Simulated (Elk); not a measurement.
**A metal with nuclear charge 71.98 (Lu–Hf)**

In a virtual crystal each site holds one averaged atom with a fractional nuclear charge, a model of a random alloy or of doping without local disorder.

Elk 11.2.3 (with local patches), all-electron APW+lo, LDA, scalar-relativistic bands, R·Kmax = 7.5, lmax = 8, energies extrapolated to zero smearing, Fermi–Dirac smearing of 0.054 eV, spheres of 2.60 bohr, meshes bcc 15×15×15, fcc 15×15×15, hcp 14×14×8; all structures at 21.33 Å³/atom, hcp at c/a = 1.62. For eight real non-magnetic metals such differences agreed with a second LAPW code within 2 meV/atom on the same meshes, but the meshes themselves leave up to 10 meV/atom. N(EF) comes from the interpolated density of states. The volume was set, not relaxed.

Which structure is lowest at this volume?

hcp, 67 meV/atom below fcc:

| structure | E − E(bcc, no spin) (meV/atom) | N(EF), interpolated DOS (states/eV/atom) |
| --- | --- | --- |
| bcc | 0.0 | 1.79 |
| fcc | -92.5 | 1.45 |
| hcp | -159.1 | 0.85 |

Cost: 3 timed runs behind this needed 34 to 88 s of wall time each, on one thread of Arm Neoverse N1. Launch command: `OMP_NUM_THREADS=1 elk`. The hosts were shared with other jobs.
